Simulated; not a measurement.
Level of theory: DFT PBE, scalar-relativistic, plane waves, PAW. Settings: cutoff 420 eV, Γ-centred meshes spaced at most about 0.3 Å⁻¹, and about 0.25 Å⁻¹ or finer for metals (2π included), Gaussian smearing. No spin polarisation in the final relaxations.

These are static total energies at zero pressure. All come from trial cells, and lower structures may exist.

Task: Which of these relaxed structures of GaP4 is the lowest in energy?
A.

```xyz
5
Lattice="5.7806 0.0000 0.0000 0.0000 5.7806 0.0000 0.0000 0.0000 2.4752" Properties=species:S:1:pos:R:3 pbc="T T T"
Ga    0.0000    0.0000    0.0000
P     4.5979    2.8903    0.0000
P     1.1826    2.8903    0.0000
P     2.8903    4.5979    0.0000
P     2.8903    1.1826    0.0000
```

B.

```xyz
5
Lattice="2.4520 -2.5537 0.0000 2.4520 2.5537 0.0000 0.0000 0.0000 7.0585" Properties=species:S:1:pos:R:3 pbc="T T T"
Ga    2.4520    0.0000    0.0000
P     2.4520   -1.3947    4.7079
P     2.4520    1.3947    4.7079
P     2.4520    1.3947    2.3506
P     2.4520   -1.3947    2.3506
```

C.

```xyz
5
Lattice="5.1031 0.0000 0.0000 0.0000 5.1031 0.0000 0.0000 0.0000 5.1031" Properties=species:S:1:pos:R:3 pbc="T T T"
Ga    0.0000    0.0000    0.0000
P     1.7613    3.3419    3.3419
P     3.3419    1.7613    3.3419
P     3.3419    3.3419    1.7613
P     1.7613    1.7613    1.7613
```

D.

```xyz
5
Lattice="-3.0909 3.0909 2.3275 3.0909 -3.0909 2.3275 3.0909 3.0909 -2.3275" Properties=species:S:1:pos:R:3 pbc="T T T"
Ga    0.0000    0.0000    0.0000
P     0.8483    2.4389    0.0000
P     2.2426    0.6520    2.3275
P    -0.6520    2.2426    2.3275
P     3.7429    0.8483    0.0000
```

Result: B. It has space group Cmmm (No. 65); the next, A, with space group P4/mmm (No. 123), lies 40 meV/atom higher. Counting P atoms around Ga (those within 1.25 times the shortest such distance or 1.15 times the sum of covalent radii; the shortest distance is added where it is long for a bond), the lowest has Ga 4 from 2.7 Å and the next has Ga 8 from 3.1 Å. The lowest holds P–P nets (shortest 2.32 Å); the next holds P–P bonds in all directions (shortest 2.37 Å). Even the lowest lies +0.20 eV/atom against the elements.

No dispersion correction is applied, so the spacing and binding between layers, chains or molecules are poorly described (I4/m), and this can change margins and order among such cells. In Cmmm, P4/mmm, P-43m, I4/m an odd number of electrons in the primitive cell allows no gap without spin; a larger cell or a magnetic state could open one. A magnetic state wasn't ruled out in cells without spin, among them Cmmm, P4/mmm, P-43m, I4/m. Cells relaxed within their symmetry can be saddle points. Some types were kept out of the candidates beforehand, so the set may lack a known form.

Time and hardware: 4 of the runs behind this (PBE cell relaxation; inputs of 5 atoms) took 44 to 71 s of wall time each, on one thread of Arm Neoverse V1. Launch command: `dft run input.yaml --threads 1 --pin off --max-ram 2560MiB --backend cpu --events-out ev --progress --plain --runs-dir out`. The hosts were shared with other jobs. The program was a development build.
